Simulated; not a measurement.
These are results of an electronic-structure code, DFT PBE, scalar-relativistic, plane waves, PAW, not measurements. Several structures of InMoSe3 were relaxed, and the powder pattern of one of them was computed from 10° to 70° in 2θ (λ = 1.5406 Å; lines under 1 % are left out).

Cu Kα1 powder pattern (kinematic, no thermal factors).
```tsv
2θ (°)	relative intensity
14.22	35
18.52	10
23.43	100
26.32	20
28.67	17
30.04	65
34.35	33
37.56	85
39.31	45
40.35	10
42.19	2
43.60	3
44.74	35
47.76	24
47.92	16
51.65	25
51.81	20
54.16	29
56.30	4
58.88	6
59.37	3
59.80	7
61.19	3
62.29	21
62.43	7
62.76	2
63.18	15
65.73	5
66.05	4
68.95	16
```

Task: Which structure gives it?
A.

```cif
data_structure
_symmetry_space_group_name_H-M 'P6_3/mmc'
_symmetry_Int_Tables_number 194
_cell_length_a 7.0335
_cell_length_b 7.0335
_cell_length_c 5.9657
_cell_angle_alpha 90.000
_cell_angle_beta 90.000
_cell_angle_gamma 120.000
_cell_volume 255.59
loop_
_atom_site_label
_atom_site_type_symbol
_atom_site_symmetry_multiplicity
_atom_site_Wyckoff_symbol
_atom_site_fract_x
_atom_site_fract_y
_atom_site_fract_z
_atom_site_occupancy
In1 In 2 d 0.33333 0.66667 0.75000 1
Mo1 Mo 2 a 0.00000 0.00000 0.00000 1
Se1 Se 6 h 0.16973 0.83027 0.25000 1
```

B.

```cif
data_structure
_symmetry_space_group_name_H-M 'P4mm'
_symmetry_Int_Tables_number 99
_cell_length_a 4.7858
_cell_length_b 4.7858
_cell_length_c 6.2220
_cell_angle_alpha 90.000
_cell_angle_beta 90.000
_cell_angle_gamma 90.000
_cell_volume 142.51
loop_
_atom_site_label
_atom_site_type_symbol
_atom_site_symmetry_multiplicity
_atom_site_Wyckoff_symbol
_atom_site_fract_x
_atom_site_fract_y
_atom_site_fract_z
_atom_site_occupancy
In1 In 1 a 0.00000 0.00000 0.19493 1
Mo1 Mo 1 b 0.50000 0.50000 0.61904 1
Se1 Se 1 b 0.50000 0.50000 0.98554 1
Se2 Se 2 c 0.00000 0.50000 0.48420 1
```

C.

```cif
data_structure
_symmetry_space_group_name_H-M 'P-6m2'
_symmetry_Int_Tables_number 187
_cell_length_a 3.5589
_cell_length_b 3.5589
_cell_length_c 24.9426
_cell_angle_alpha 90.000
_cell_angle_beta 90.000
_cell_angle_gamma 120.000
_cell_volume 273.59
loop_
_atom_site_label
_atom_site_type_symbol
_atom_site_symmetry_multiplicity
_atom_site_Wyckoff_symbol
_atom_site_fract_x
_atom_site_fract_y
_atom_site_fract_z
_atom_site_occupancy
In1 In 2 g 0.00000 0.00000 0.94402 1
Mo1 Mo 2 h 0.33333 0.66667 0.65755 1
Se1 Se 2 h 0.33333 0.66667 0.88152 1
Se2 Se 2 g 0.00000 0.00000 0.72151 1
Se3 Se 2 g 0.00000 0.00000 0.59357 1
```

Result: B. Its strongest line, at 2θ = 23.43°, has d = λ/(2 sin θ) = 3.793 Å and is the (1 0 1) reflection of the conventional P4mm cell with a = 4.786 Å, c = 6.222 Å. The others have their strongest lines at 33.0° (A); 10.6° (C).

The cells needn't be stable.
